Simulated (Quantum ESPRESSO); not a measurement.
Here is a Quantum ESPRESSO 7.5 calculation.

pw.in

```
&CONTROL
  calculation = 'scf'
  prefix = 'pwscf'
  outdir = './tmp'
  pseudo_dir = './pseudo'
  tprnfor = .true.
  tstress = .true.
  disk_io = 'nowf'
/
&SYSTEM
  ibrav = 0
  nat = 4
  ntyp = 2
  ecutwfc = 55
  ecutrho = 440
  nbnd = 25
  occupations = 'smearing'
  smearing = 'fd'
  degauss = 0.00367493
/
&ELECTRONS
  conv_thr = 8d-10
  electron_maxstep = 120
  mixing_beta = 0.5
/
ATOMIC_SPECIES
Cu    63.5460 Cu.paw.z_11.ld1.psl.v1.0.0-low.upf
O     15.9990 O.pbe-n-kjpaw_psl.0.1.UPF
CELL_PARAMETERS angstrom
   3.1795331000    0.0000000000    0.0000000000
  -1.5897665500    2.7535564400    0.0000000000
   0.0000000000    0.0000000000    4.4314907300
ATOMIC_POSITIONS crystal
Cu     0.0143570000    0.0135510000    0.0043770000
Cu    -0.0205790000   -0.0050740000    0.4938040000
O      0.3328320000    0.6608030000    0.2502360000
O      0.6533420000    0.3179480000    0.7458560000
K_POINTS automatic
10 10 6 0 0 0
```

Potentials or basis: SSSP 1.3 efficiency PBE.

Run with:

```console
$ OMP_NUM_THREADS=1 pw.x -in pw.in > pw.out
```

(1) Estimate the band gap on the k mesh.

(2) What does it give for the largest force?

(3) What does it give for the pressure?

Answers

(1) none (metal or under the smearing width).

(2) 1.080 eV/Å.

(3) 6.4 GPa.

Caveat: the run has no spin polarisation; semilocal functionals often make such compounds metallic where correlation or magnetic order opens a gap, which also shifts bond lengths.

Run time: the PBE single point behind this (4 atoms in its input) took 3.8 min of wall time on one thread of Intel Xeon at 2.7 GHz. The host was shared with other jobs.
